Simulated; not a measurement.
**YAs in the zincblende structure**

Level of theory: DFT, PBEsol, scalar-relativistic, no spin polarisation; plane waves to 420 eV with PAW datasets, 10×10×10 k-mesh; PAW files: the program's generated set soft_2.

```
Y As
1.0
     0.00000    3.19664    3.19664
     3.19664    0.00000    3.19664
     3.19664    3.19664    0.00000
Y As
1 1
Direct
  0.00000 0.00000 0.00000
  0.25000 0.25000 0.25000
```

The start was a prototype's sites filled with these elements. The Crystallography Open Database lists the compound in space group Fm-3m (rock salt), so this is a trial structure.

(1) What is the static dielectric tensor, the lattice's part included?

(2) Give the Born effective charges (a third of the trace, site by site).

(3) List the optical modes at the zone centre without the LO–TO term, with degeneracy and infrared intensity.

(4) Where do the optical modes lie for q → 0 along (0.00, 0.00, 1.00), with the long-range field?

(5) Where do the optical modes lie for q → 0 along (0.00, 1.00, 0.00), with the long-range field?

Answers:

(1) 11.03 (isotropic)

(2) Y 2.79; As -2.79 e.

(3) 
```json
{"ω (cm⁻¹)": "203", "degeneracy": "3", "IR intensity ((D/Å)²/u)": "13.26"}
```

(4) 203 (×2), 246 cm⁻¹.

(5) 203 (×2), 246 cm⁻¹.

An ε∞ of 7.55 means a refractive index of √ε∞ = 2.75 below the gap, far above the lattice modes.

With one infrared-active mode the Lyddane–Sachs–Teller relation ties the modes to the static constant, ε0 = 11.03, which is built from the same mode and Born charges: ω_LO = ω_TO √(ε0/ε∞) = 203.5 × √(11.03/7.55) = 246 cm⁻¹, and the run has a mode at 246 cm⁻¹.

The mean Born charge of Y is 2.79 against a formal +3. The two nearly agree, as for rigid ions.

Semilocal functionals make the gap too small and so ε∞ somewhat too large.

Timing: the PBEsol phonon run behind this took 71 s (wall time) on 4 threads of AMD EPYC 7R43 (Zen 3), with a peak memory of 1 GiB. Launch command: `dft run input.yaml --threads 4 --pin off --max-ram 8192MiB --backend cpu --events-out ev --progress --plain --runs-dir out`. The host was shared, and the program was a development build.
